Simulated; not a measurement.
Level of theory: DFT PBE, scalar-relativistic, plane waves, PAW. Settings: cutoff 420 eV, Γ-centred meshes spaced at most about 0.3 Å⁻¹, and about 0.25 Å⁻¹ or finer for metals (2π included), Gaussian smearing. No spin polarisation.

All energies are static (0 K, no zero-point motion).

Two relaxed structures of ZnTe3O:

A.

```cif
data_structure
_symmetry_space_group_name_H-M 'P-6m2'
_symmetry_Int_Tables_number 187
_cell_length_a 3.9225
_cell_length_b 3.9225
_cell_length_c 8.5707
_cell_angle_alpha 90.000
_cell_angle_beta 90.000
_cell_angle_gamma 120.000
_cell_volume 114.20
loop_
_atom_site_label
_atom_site_type_symbol
_atom_site_symmetry_multiplicity
_atom_site_Wyckoff_symbol
_atom_site_fract_x
_atom_site_fract_y
_atom_site_fract_z
_atom_site_occupancy
Zn1 Zn 1 a 0.00000 0.00000 0.00000 1
Te1 Te 2 h 0.33333 0.66667 0.80600 1
Te2 Te 1 b 0.00000 0.00000 0.50000 1
O1 O 1 f 0.66667 0.33333 0.50000 1
```

B.

```cif
data_structure
_symmetry_space_group_name_H-M 'P6/mmm'
_symmetry_Int_Tables_number 191
_cell_length_a 6.4625
_cell_length_b 6.4625
_cell_length_c 3.4831
_cell_angle_alpha 90.000
_cell_angle_beta 90.000
_cell_angle_gamma 120.000
_cell_volume 125.98
loop_
_atom_site_label
_atom_site_type_symbol
_atom_site_symmetry_multiplicity
_atom_site_Wyckoff_symbol
_atom_site_fract_x
_atom_site_fract_y
_atom_site_fract_z
_atom_site_occupancy
Zn1 Zn 1 a 0.00000 0.00000 0.00000 1
Te1 Te 3 g 0.50000 0.50000 0.50000 1
O1 O 1 b 0.00000 0.00000 0.50000 1
```

Question: Which would you expect to be lower, and how large is the difference?

Answer: B is lower, by 77 meV/atom. A has space group P-6m2 (No. 187), 22.8 Å³/atom and no gap on its mesh; B has space group P6/mmm (No. 191), 25.2 Å³/atom and no gap. Counting O or Te atoms around Zn (for each partner element, those within 1.25 times its shortest distance or 1.15 times the sum of covalent radii, where it is the nearest in units of that sum or under 1.3), A has Zn 6 and B has Zn 2. The lower one is the more open, so pressure narrows the difference. In A, Zn is surrounded by 6 Te at 2.81 Å; Te on a site of symmetry 3m is surrounded by 3 Zn at 2.81 Å; O is surrounded by 3 Te at 2.26 Å; 1 more site not described. In B, Zn is surrounded by 2 O at 1.74 Å, 2 Zn at 3.48 Å and 12 Te at 3.67 Å; around Te lie 4 Te at 3.23 Å, 2 O at 3.23 Å, 2 Te at 3.48 Å and 4 Zn at 3.67 Å; O has 2 Zn at 1.74 Å and 6 Te at 3.23 Å. Both come from invented guesses.

These runs have no spin–orbit coupling, which can matter for Te. Cells relaxed within their symmetry can be saddle points.
